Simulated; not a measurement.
## Ag/LiH/TiAl: conductance against the thickness of the layer

Aim: the conductance of Ag/LiH/TiAl junctions as the barrier thickens. The lower electrode is Ag fcc(001), the upper one TiAl L1_0(001); the barrier is LiH rock salt(001) (non-polar). In the first transport cell, after relaxation, the nearest pair of electrode and barrier is Ag–Li at 3.12 Å, along the normal, at the lower face and Ti–H at 1.97 Å, along the normal, at the upper one. All share a net of side 2.934 Å, which strains the lower electrode by +0.0 %, the upper one by +4.0 % and the barrier by +3.5 %, against typed lattice constants near PBE's. The first steps treat the bulk electrodes alone.

Program: an electronic-structure code. Level of theory: PBE DFT, plane waves, PAW files, in the first sound run; inputs show where later runs differ. Results are calculated unless marked as measured.

Most raw output is cut from this account.

### 1. Starting point

Symmetry: Fm-3m, No. 225, cubic system. Conventional cell: a = 4.150 Å, b = 4.150 Å, c = 4.150 Å, α = 90.00°, β = 90.00°, γ = 90.00°. Nearest to Ag lie 12 Ag at 2.93 Å.

Structure file:

```cif
data_structure
_symmetry_space_group_name_H-M 'P 1'
_symmetry_Int_Tables_number 1
_cell_length_a 2.9340
_cell_length_b 2.9340
_cell_length_c 4.1505
_cell_angle_alpha 90.000
_cell_angle_beta 90.000
_cell_angle_gamma 90.000
_cell_volume 35.73
loop_
_atom_site_label
_atom_site_type_symbol
_atom_site_fract_x
_atom_site_fract_y
_atom_site_fract_z
_atom_site_occupancy
Ag1 Ag 0.00000 0.00000 0.00000 1
Ag2 Ag 0.50000 0.50000 0.50000 1
```

### 2. The strained electrode, electrode Ag fcc(001)

The electrode is held to the junction's net and relaxed along the normal; its spacing is used for the ideal lead layers.

File input.yaml:

```yaml
crystal:
  lattice:
    - [2.934, 0.0, 0.0]
    - [0.0, 2.934, 0.0]
    - [0.0, 0.0, 4.1504881856]
  atoms:
    - { symbol: Ag, position: [0.0, 0.0, 0.0] }
    - { symbol: Ag, position: [0.5, 0.5, 0.5] }
kpoints:
  mp_grid: { grid: [12, 12, 8] }
scf:
  occupations: { method: fermi_dirac, width: 0.1 }
  max_iter: 150
hamiltonian:
  xc: pbe
relax:
  f_tol: 0.01
  max_steps: 40
  cell: { fix: [a, b, angles] }
```

Command:

```sh
$ dft run input.yaml --threads 4 --pin off --max-ram 12288MiB --backend cpu --events-out ev --progress --plain --runs-dir out
```

Wall time 2.6 s (4 threads of Arm Neoverse V2, shared host); peak memory 0.39 GiB.

Step by step:

| step | energy less that of the first step (eV) | largest force component (eV/Å) | pressure (GPa) | volume (Å³) |
| --- | --- | --- | --- | --- |
| 1 | 0.0000 | 0.0000 | -0.12 | 35.73 |
| 2 | -0.0003 | 0.0000 | 0.30 | 35.56 |
| 3* | -0.0002 | 0.0000 | 0.30 | 35.56 |

Relaxation steps marked * repeat the geometry before them on a plane-wave basis chosen anew for their cell, so energy and pressure can jump there.

Forces are held to the 32 operations that the run works with; a distortion that breaks them can't arise in this run.

| cell as run | before | after | change |
| --- | --- | --- | --- |
| a (Å) | 2.934 | 2.934 | +0.0 % |
| b (Å) | 2.934 | 2.934 | +0.0 % |
| c (Å) | 4.150 | 4.131 | -0.5 % |
| volume (Å³/atom) | 17.86 | 17.78 | -0.5 % |

Final coordinates:

```xyz
2
Lattice="2.9340 0.0000 0.0000 0.0000 2.9340 0.0000 0.0000 0.0000 4.1314" Properties=species:S:1:pos:R:3 pbc="T T T"
Ag    0.0000    0.0000    0.0000
Ag    1.4670    1.4670    2.0657
```

This step gave:

| Quantity | Value |
| --- | --- |
| free energy | -15181.1159 eV |
| Fermi energy | 16.47 eV |
| pressure | 0.3016 GPa |

### 3. Layer spacing of the electrode, electrode TiAl L1 0(001)

System of this step: TiAl. The structure is tetragonal, space group P4/mmm (No. 123). Conventional cell: a = 2.934 Å, b = 2.934 Å, c = 3.956 Å, α = 90.00°, β = 90.00°, γ = 90.00°. Nearest to Ti lie 8 Al at 2.87 Å and 4 Ti at 2.93 Å. Nearest to Al lie 8 Ti at 2.87 Å and 4 Al at 2.93 Å. Farther neighbours are not listed.

input.yaml, the sections that differ from step 2:

```yaml
crystal:
  lattice:
    - [2.934, 0.0, 0.0]
    - [0.0, 2.934, 0.0]
    - [0.0, 0.0, 3.9562523597]
  atoms:
    - { symbol: Ti, position: [0.0, 0.0, 0.0] }
    - { symbol: Al, position: [0.5, 0.5, 0.5] }
# kpoints, scf, hamiltonian, relax: as in step 2
```

Wall time 2.6 s (4 threads); peak memory 0.37 GiB.

Relaxation path:

| step | energy less that of the first step (eV) | largest force component (eV/Å) | pressure (GPa) | volume (Å³) |
| --- | --- | --- | --- | --- |
| 1 | 0.0000 | 0.0000 | -4.91 | 34.06 |
| 2 | -0.0034 | 0.0000 | -3.25 | 33.47 |
| 3 | -0.0034 | 0.0000 | -3.45 | 33.54 |
| 4* | -0.0033 | 0.0000 | -3.46 | 33.54 |

Relaxation steps marked * repeat the geometry before them on a plane-wave basis chosen anew for their cell, so energy and pressure can jump there.

Forces are held to the 16 operations that the run works with; a distortion that breaks them can't arise in this run.

| conventional cell, symmetrised | before | after | change |
| --- | --- | --- | --- |
| a (Å) | 2.934 | 2.934 | +0.0 % |
| b (Å) | 2.934 | 2.934 | +0.0 % |
| c (Å) | 3.956 | 3.896 | -1.5 % |
| volume (Å³/atom) | 17.03 | 16.77 | -1.5 % |

The relaxed structure:

```xyz
2
Lattice="2.9340 0.0000 0.0000 0.0000 2.9340 0.0000 0.0000 0.0000 3.8961" Properties=species:S:1:pos:R:3 pbc="T T T"
Ti    0.0000    0.0000    0.0000
Al    1.4670    1.4670    1.9480
```

Numbers from this step:

```
free energy  : -3037.9681 eV
Fermi energy : 10.62 eV
pressure     : -3.459 GPa
```

### 4. Relaxing the interfaces

System of this step: Ag/LiH/TiAl. The cell holds 16 atoms: 4 Ag, 4 H, 4 Li, 2 Ti and 2 Al. Its edges and angles: a = 2.934 Å, b = 2.934 Å, c = 38.878 Å, α = 90.0°, β = 90.0°, γ = 90.0°. Vacuum lies along c.

Tunnelling depends exponentially on distance, so the interfaces are relaxed first. A short slab in vacuum serves: only the barrier and the layers next to it are taken over, and later cells can add or drop layers in the barrier's middle. The dipole correction removes the field that unlike faces would set up across the vacuum.

File input.yaml:

```yaml
crystal:
  lattice:
    - [2.934, 0.0, 0.0]
    - [0.0, 2.934, 0.0]
    - [0.0, 0.0, 38.8778336715]
  atoms:
    - { symbol: Ag, position: [0.5, 0.5, 0.2057727822] }
    - { symbol: Ag, position: [0.0, 0.0, 0.259151376] }
    - { symbol: Ag, position: [0.5, 0.5, 0.3125299699] }
    - { symbol: Ag, position: [0.0, 0.0, 0.3659085637] }
    - { symbol: H, position: [0.5, 0.5, 0.4374146055] }
    - { symbol: Li, position: [0.0, 0.0, 0.4374146055] }
    - { symbol: H, position: [0.0, 0.0, 0.4877323292] }
    - { symbol: Li, position: [0.5, 0.5, 0.4877323292] }
    - { symbol: H, position: [0.5, 0.5, 0.5380500529] }
    - { symbol: Li, position: [0.0, 0.0, 0.5380500529] }
    - { symbol: H, position: [0.0, 0.0, 0.5883677766] }
    - { symbol: Li, position: [0.5, 0.5, 0.5883677766] }
    - { symbol: Ti, position: [0.0, 0.0, 0.64158552] }
    - { symbol: Al, position: [0.5, 0.5, 0.6924660859] }
    - { symbol: Ti, position: [0.0, 0.0, 0.7433466519] }
    - { symbol: Al, position: [0.5, 0.5, 0.7942272178] }
kpoints:
  mp_grid: { grid: [8, 8, 1] }
scf:
  occupations: { method: fermi_dirac, width: 0.1 }
  max_iter: 150
hamiltonian:
  xc: pbe
efield:
  axis: 3
  dipole_correction: true
relax:
  f_tol: 0.04
  max_steps: 60
output:
  forces: true
```

Wall time 33 s (4 threads); peak memory 1 GiB; 2.1 min of CPU time.

Relaxation path:

| step | energy less that of the first step (eV) | largest force component (eV/Å) |
| --- | --- | --- |
| 1 | 0.0000 | 0.5141 |
| 2 | -0.1413 | 0.4586 |
| 3 | -0.1888 | 0.0791 |
| 4 | -0.2008 | 0.0307 |
| 5 | -0.2055 | 0.0159 |

Forces are held to the 8 operations that the run works with; a distortion that breaks them can't arise in this run.

The atoms that moved most (Å):

| atom | dx | dy | dz | length |
| --- | --- | --- | --- | --- |
| Ag4 | 0.000 | 0.000 | -0.378 | 0.378 |
| Ag3 | 0.000 | 0.000 | -0.337 | 0.337 |
| Ag2 | 0.000 | 0.000 | -0.328 | 0.328 |
| H11 | 0.000 | 0.000 | 0.321 | 0.321 |
| Ag1 | 0.000 | 0.000 | -0.271 | 0.271 |
| Ti13 | 0.000 | 0.000 | 0.223 | 0.223 |
| H9 | 0.000 | 0.000 | 0.196 | 0.196 |
| H7 | 0.000 | 0.000 | 0.140 | 0.140 |

This step gave:

| Quantity | Value |
| --- | --- |
| free energy | -37321.2714 eV |
| Fermi energy | 4.665 eV |

The largest force component on a free atom ends at 0.016 eV/Å. At one or more of this run's solves the program warned of density in the dipole ramp over its bound, where dipole, forces and levels can be off.

### 5. The open system: T(E)

This step: PBE DFT, plane waves, PAW files; ballistic transmission by layer matching between semi-infinite leads.

System of this step: Ag/LiH/TiAl. The cell holds 31 atoms: 8 Ag, 4 H, 4 Li, 8 Ti and 7 Al. Its edges and angles: a = 2.934 Å, b = 2.934 Å, c = 66.939 Å, α = 90.0°, β = 90.0°, γ = 90.0°. Regions: left electrode, 8 atoms (8 Ag); barrier, 8 atoms (4 H and 4 Li); right electrode, 15 atoms (8 Ti and 7 Al). Vacuum lies along c.

The relaxed core is set between ideal electrode layers (this cell holds 4 atomic planes between the electrodes; where that differs from the relaxed slab, whole periods were copied in or cut out without a new relaxation), which the solver continues as semi-infinite leads. A wide energy window on a coarse mesh (12×12) shows where the Fermi level lies against the barrier's bands; the projected density of states shows how far the metals' states reach in.

File input.yaml:

```yaml
crystal:
  lattice:
    - [2.934, 0.0, 0.0]
    - [0.0, 2.934, 0.0]
    - [0.0, 0.0, 66.9393789085]
  atoms:
    - { symbol: Ag, position: [0.5, 0.5, 0.1045722281] }
    - { symbol: Ag, position: [0.0, 0.0, 0.1354311331] }
    - { symbol: Ag, position: [0.5, 0.5, 0.1662900381] }
    - { symbol: Ag, position: [0.0, 0.0, 0.1971489431] }
    - { symbol: Ag, position: [0.5, 0.5, 0.2280078481] }
    - { symbol: Ag, position: [0.0, 0.0, 0.2588667531] }
    - { symbol: Ag, position: [0.5, 0.5, 0.2897256581] }
    - { symbol: Ag, position: [0.0, 0.0, 0.320121323] }
[... 19 atom lines left out ...]
    - { symbol: Al, position: [0.5, 0.5, 0.8081229862] }
    - { symbol: Ti, position: [0.0, 0.0, 0.8372245814] }
    - { symbol: Al, position: [0.5, 0.5, 0.8663261767] }
    - { symbol: Ti, position: [0.0, 0.0, 0.8954277719] }
kpoints:
  mp_grid: { grid: [10, 10, 1] }
scf:
  occupations: { method: fermi_dirac, width: 0.1 }
  max_iter: 150
hamiltonian:
  xc: pbe
output:
  transmission:
    kmesh: [12, 12]
    e_range: [-2, 3]
    de: 0.1
    leads: [[3, 4], [23, 25]]
  dos: { projected: true, e_range: [-6, 5], de: 0.05 }
  write_potential: true
  write_density: true
  volumetric_format: npy
  elf: true
```

Wall time 2.5 min (4 threads); peak memory 3.6 GiB; 9.8 min of CPU time.

This step gave:

| Item | Value |
| --- | --- |
| free energy | -85372.8464 eV |
| Fermi energy | 8.286 eV |
| level to which the leads are filled | 0 eV from the Fermi level |
| transmission at the Fermi level (a spin, zone mean) | 3.16e-4 |
| channels of the lower lead | 0.9236 |
| channels of the upper lead | 0.7153 |
| potential step in the lower lead | 8.2 meV |
| potential step in the upper lead | 4 meV |

One spin. The transmission, zone mean by energy, zero at the Fermi level:

| energy (eV) | transmission, zone mean |
| --- | --- |
| -2.00 | 0.00971 |
| -1.80 | 0.00717 |
| -1.50 | 0.00351 |
| -1.30 | 0.00158 |
| -1.00 | 5.6e-4 |
| -0.80 | 5.5e-4 |
| -0.60 | 2.7e-4 |
| -0.30 | 2.4e-4 |
| -0.10 | 3.8e-4 |
| 0.00 | 3.2e-4 |
| 0.10 | 6.1e-4 |
| 0.40 | 0.00180 |
| 0.60 | 0.00187 |
| 0.90 | 0.00530 |
| 1.10 | 0.0154 |
| 1.30 | 0.0195 |
| 1.60 | 0.0670 |
| 1.80 | 0.0944 |
| 1.90 | 0.106 |
| 2.00 | 0.0886 |
| 2.20 | 0.122 |
| 2.30 | 0.0653 |
| 2.50 | 0.0987 |
| 2.80 | 0.132 |
| 3.00 | 0.117 |

One spin. The open channels, zone mean by energy, zero at the Fermi level:

| energy (eV) | lower lead | upper lead |
| --- | --- | --- |
| -2.00 | 0.562 | 0.910 |
| -1.80 | 0.646 | 0.938 |
| -1.50 | 0.701 | 1.01 |
| -1.30 | 0.757 | 0.875 |
| -1.00 | 0.757 | 0.583 |
| -0.80 | 0.812 | 0.688 |
| -0.60 | 0.812 | 0.632 |
| -0.30 | 0.896 | 0.660 |
| -0.10 | 0.924 | 0.743 |
| 0.00 | 0.924 | 0.715 |
| 0.10 | 0.924 | 0.799 |
| 0.40 | 0.951 | 0.771 |
| 0.60 | 0.951 | 0.722 |
| 0.90 | 1.01 | 1.11 |
| 1.10 | 0.979 | 1.33 |
| 1.30 | 0.979 | 1.67 |
| 1.60 | 0.979 | 1.46 |
| 1.80 | 0.986 | 1.53 |
| 2.00 | 0.875 | 1.36 |
| 2.30 | 0.875 | 0.924 |
| 2.50 | 0.903 | 1.09 |
| 2.80 | 0.903 | 1.01 |
| 3.00 | 0.764 | 1.10 |

Transmission over k1 and k2. At 0.0000 eV from the Fermi level; zeros and values more than six decades under the largest are shown at that floor.

log10 of the mean of each cell; the least values stand at a floor. Values, 12 rows by 12 columns:
```
-8.5 -8.5 -5.6 -5.3 -5.1 -8.5 -8.5 -8.5 -5.1 -5.3 -5.6 -8.5
-8.5 -5.6 -4.0 -4.8 -6.1 -8.5 -8.5 -8.5 -6.1 -4.8 -4.0 -5.6
-8.5 -5.3 -4.8 -2.7 -2.5 -8.5 -8.5 -8.5 -2.5 -2.7 -4.8 -5.3
-8.5 -5.1 -6.1 -2.5 -2.9 -3.2 -3.6 -3.2 -2.9 -2.5 -6.1 -5.1
-8.5 -8.5 -8.5 -8.5 -3.2 -8.5 -8.5 -8.5 -3.2 -8.5 -8.5 -8.5
-8.5 -8.5 -8.5 -8.5 -3.6 -8.5 -8.5 -8.5 -3.6 -8.5 -8.5 -8.5
-8.5 -8.5 -8.5 -8.5 -3.2 -8.5 -8.5 -8.5 -3.2 -8.5 -8.5 -8.5
-8.5 -5.1 -6.1 -2.5 -2.9 -3.2 -3.6 -3.2 -2.9 -2.5 -6.1 -5.1
-8.5 -5.3 -4.8 -2.7 -2.5 -8.5 -8.5 -8.5 -2.5 -2.7 -4.8 -5.3
-8.5 -5.6 -4.0 -4.8 -6.1 -8.5 -8.5 -8.5 -6.1 -4.8 -4.0 -5.6
-8.5 -8.5 -5.6 -5.3 -5.1 -8.5 -8.5 -8.5 -5.1 -5.3 -5.6 -8.5
-8.5 -8.5 -8.5 -8.5 -8.5 -8.5 -8.5 -8.5 -8.5 -8.5 -8.5 -8.5
```
Columns: k1 (b1) from -0.5 to 0.417; rows upwards: k2 (b2) from -0.5 to 0.417.

Open channels of the lower lead over k1 and k2. At 0.0000 eV from the Fermi level.

Ten even steps from '_' (0.00) to '@' (2.00):
```
____++++++++++++++++++__
__++++++++++++++++++++++
__++++++++++++++++++++++
@@++++++++++++++++++++++
@@++++++++++++++++++++++
__++++++++++++++++++++++
@@++++++++++++++++++++++
@@++++++++++++++++++++++
__++++++++++++++++++++++
__++++++++++++++++++++++
____++++++++++++++++++__
________@@@@__@@@@______
```
Columns: k1 (b1) from -0.5 to 0.417; rows upwards: k2 (b2) from -0.5 to 0.417.

Open channels of the upper lead over k1 and k2. At 0.0000 eV from the Fermi level.

Ten even steps from '_' (0.00) to '@' (3.00):
```
**------**______**------
----------______--------
__--------______--------
--**------------------**
________--______--______
________--______--______
________--______--______
--**------------------**
__--------______--------
----------______--------
**------**______**------
@@**--__--______--__--**
```
Columns: k1 (b1) from -0.5 to 0.417; rows upwards: k2 (b2) from -0.5 to 0.417.

Projected DOS an atom over height of the atomic layer and energy from the Fermi level. Layers: Ag Ag Ag Ag Ag Ag Ag Ag LiH LiH LiH LiH Ti Al Ti Al Ti Al Ti Al Ti Al Ti Al Ti Al Ti; projections on atoms miss part of the total, and the computed bands can run out at the top of the range; a column is the mean of 2 neighbouring layers, the last of those left over.

Ten even steps from '_' (0.01 states/eV) to '@' (4.19 states/eV), each cell a mean:
```
____________--::::::::::::++
____________==============@@
____________::------------##
____________....::....::::==
____________..............--
____________::::::::::::::##
____________::::::::::::::==
____________::............++
____________................
____________::::........::::
____________::..............
____________................
____________..............__
++++++==____..............__
@@####@@____________________
%%####%%____________________
%%####%%____________________
%%@@%%@@____________________
****##**____________________
**++++**____________________
**##**##____________________
--****==____________________
```
Columns: height of the atomic layer (Å) from 8.03 to 59.9 (not evenly spaced); rows upwards: energy from the Fermi level (eV) from -6 to 2.15.

Valence density in the ca plane at fractional y = 0.000, with atoms of Ag and Li and H and Ti within 0.2 Å of it. It is the smooth field of the valence electrons, not physical close to the nuclei.

Ten steps, logarithmic in the rise over the least value, from '0' (0.03 × 1e0 e/Å³) to '9' (9.74 × 1e0 e/Å³), each cell a mean:
```
04773013442147730124432589852111137997311112
00220012221112200012222367632111125775211111
00000001110000000001111133322222222332222222
00000000000000000000011112222222222222222222
00000000000000000000111122222222222222222222
00110001221001100011211245422211123553211112
02552012332125520123332578842111136886311111
05984013553158840135533699962111148998411112
```
Columns run along c (16.0 Å, from fractional 0.35 to 0.59 of the cell), rows up along a (2.9 Å). Atoms in or near the plane, at fractional coordinates: Li at (0.37, 0.00), H at (0.40, 0.00), Li at (0.43, 0.00), H at (0.46, 0.00), Ti at (0.49, 0.00), Ti at (0.55, 0.00).

Electrostatic potential energy in the ca plane at fractional y = 0.000, with atoms of Ag and Li and H and Ti within 0.2 Å of it. With pseudopotentials it is smooth inside the atoms' cores, unlike the true potential.

Ten even steps from '0' (-30 eV) to '9' (10 eV), each cell a mean:
```
99638973137997368610016999983000389999720014
99999997678999999742248999986323689999852247
99999999999999999987789999998777899999987789
99999999999999999999999999999999999999999999
99999999999999999998899999999888999999998889
99999998889999999864468999997545799999975468
99879985358998789620027999984101489999731025
99406972027995048510005899972000279999610004
```
Columns run along c (16.0 Å, from fractional 0.38 to 0.62 of the cell; values clipped at the 3rd and 97th percentile), rows up along a (2.9 Å). Atoms in or near the plane, at fractional coordinates: H at (0.40, 0.00), Li at (0.43, 0.00), H at (0.46, 0.00), Ti at (0.49, 0.00), Ti at (0.55, 0.00), Ti at (0.60, 0.00).

ELF in the ca plane at fractional y = 0.000, with atoms of Ag and Li and H and Ti within 0.2 Å of it. It is the smooth field of the valence electrons, not physical close to the nuclei.

Ten even steps from '0' (0.16 × 1e-1) to '9' (9.98 × 1e-1), each cell a mean:
```
11113576421111125775321006960399998149702899
11112454311111123443211000100269997101001589
11111222111111111222110000000025652000000145
11111111111111111111110000110001110000100011
11111111111111111111110000000012331000000123
11111233211111112332111000000148985100001378
11113565421111124664211003630289998126301799
11113687521111135775321018980399998169912899
```
Columns run along c (16.0 Å, from fractional 0.22 to 0.46 of the cell), rows up along a (2.9 Å). Atoms in or near the plane, at fractional coordinates: Ag at (0.26, 0.00), Ag at (0.32, 0.00), Li at (0.37, 0.00), H at (0.40, 0.00), Li at (0.43, 0.00), H at (0.46, 0.00).

At the Fermi level the transmission is 3.2e-4, as a zone mean for one spin on this coarse mesh. At the Fermi level the layers of this cell's barrier hold from 0.0037 to 0.053 states an eV and atom. In the worse lead the potential repeats within 8.2 meV, which the program lets pass.

[end of part 1 of 3]

[Logs are printed without paths, hosts, clocks, repeated set-up lines and the standing remarks that a program may print on its own settings, such as how far it seeks lower states.]

[Hosts, paths, dates, database ids (printed as entryN), source tags and the programs' standing remarks are cut or masked in the printed files.]
